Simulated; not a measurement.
Property card for TiMo

Level of theory: DFT PBE, scalar-relativistic, plane waves, PAW.

Cutoff 420 eV; k points 20×20×12 on the computed 2-atom cell (Γ-centred); Gaussian smearing, width 0.10 eV; no spin polarisation.

The structure is relaxed at this level of theory with its symmetry kept, and needn't be the ground state of this composition.

```cif
data_structure
_symmetry_space_group_name_H-M 'P4/mmm'
_symmetry_Int_Tables_number 123
_cell_length_a 2.6439
_cell_length_b 2.6439
_cell_length_c 4.6563
_cell_angle_alpha 90.000
_cell_angle_beta 90.000
_cell_angle_gamma 90.000
_cell_volume 32.55
loop_
_atom_site_label
_atom_site_type_symbol
_atom_site_symmetry_multiplicity
_atom_site_Wyckoff_symbol
_atom_site_fract_x
_atom_site_fract_y
_atom_site_fract_z
_atom_site_occupancy
Ti1 Ti 1 d 0.50000 0.50000 0.50000 1
Mo1 Mo 1 a 0.00000 0.00000 0.00000 1
```

```json
{"Space group": "P4/mmm (No. 123)", "Volume per atom": "16.27 Å³", "Formation energy from the elements' standard states (uncorrected)": "+0.095 eV/atom", "Kohn–Sham band gap": "none (metal)", "Density of states at the Fermi level": "2.9 states/eV per cell", "Orbital (Löwdin) character within 0.5 eV of the Fermi level": "Ti 3d 58 %, Mo 4d 30 %, unprojected 5 %", "Bader charge by site (e)": "Ti (1 in the cell) 0.75, Mo (1 in the cell) -0.75"}
```

Spin polarisation was left out, and a magnetic state may lie lower.

Another cell of TiMo relaxed alike, in Pm-3m, lies 125 meV/atom lower, so this cell isn't the stable form at this level.

The cell was found from a structure generator's guess, not taken from experiment. Löwdin shares on free-atom orbitals overweight diffuse shells.

Wall time of the runs with 2 atoms in the input, where recorded: PBE single point, 33 s; PBE cell relaxation (2 runs), 26 to 59 s each. They ran on one thread of Intel Xeon at 2.7 GHz. Launch command: `dft run input.yaml --threads 1 --pin off --max-ram 2560MiB --backend cpu --events-out ev --progress --plain --runs-dir out`. This isn't a like-for-like benchmark. The hosts were shared, so the times are rough. The program was a development build.
